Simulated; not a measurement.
Relaxed sheet of Nb2NF2 (a trial structure of the M2XT2 hcp type), cell area A = 7.544 Å²:

```yaml
crystal:
  lattice:
    - [2.95143, 0.00000, 0.00000]
    - [-1.47572, 2.55602, 0.00000]
    - [0.00000, 0.00000, 35.06824]
  periodic: [true, true, false]
  atoms:
    - { symbol: Nb, position: [0.33333, 0.66667, 0.52307] }
    - { symbol: Nb, position: [0.66667, 0.33333, 0.44647] }
    - { symbol: N, position: [0.00000, 0.00000, 0.48477] }
    - { symbol: F, position: [0.00000, 0.00000, 0.56486] }
    - { symbol: F, position: [0.00000, 0.00000, 0.40468] }
```

Level of theory: DFT PBE+D3(BJ), scalar-relativistic, plane waves, PAW. Settings: cutoff 420 eV, Γ-centred mesh 15×15×1 on the computed 5-atom cell, Gaussian smearing of 0.10 eV; no spin polarisation. The sheet is isolated along c (Coulomb cut-off).

Under strain along x with y held, atoms relaxed, stress positive in compression; ΔE is the free energy at this smearing, of which the stress is the derivative:

```csv
strain (%),σxx (N/m),σyy (N/m),ΔE (meV/cell),thickness (Å)
-2,4.865,1.532,22.87,5.664
+2,-4.546,-1.463,21.57,5.576
```

Q: Which in-plane elastic constants follow from the stresses?

A: Central differences over Δε = 0.04 give C11 = 235.3 N/m from the stress along the strain and C12 = 74.9 N/m from the stress across it. The sheet is hexagonal, so C22 = C11: Poisson's ratio is C12/C11 = 0.32, Young's modulus (C11² − C12²)/C11 = 211 N/m and the shear modulus (C11 − C12)/2 = 80.2 N/m.

Q: Do the energies agree?

A: The second difference [ΔE(−ε) + ΔE(+ε)]/(A·ε²) = (22.87 + 21.57) meV/(7.544 Å² × 0.0004) × 16.02 N/m per eV/Å² = 235.9 N/m should equal C11 = 235.3 N/m; they differ by 0.3 %, so the two routes agree. The stress in compression and in tension differ in size because of the third-order constants.

Q: The unstrained thickness between the outer atoms is 5.617 Å. How does it respond?

A: d ln t/dε = (5.576 − 5.664)/(5.617 × 0.04) = -0.39: the sheet thins as it is stretched, as its bonds turn towards the plane.

Spin polarisation was left out, and a magnetic state may lie lower.

Wall-clock times with 5 atoms in the input, where recorded: PBE+D3(BJ) cell relaxation, 50 s; PBE+D3(BJ) relaxation (3 runs), 84 s to 2.5 min each. They ran on one thread (processor not recorded). The times give a sense of scale, and aren't a controlled comparison. The program was a development build.
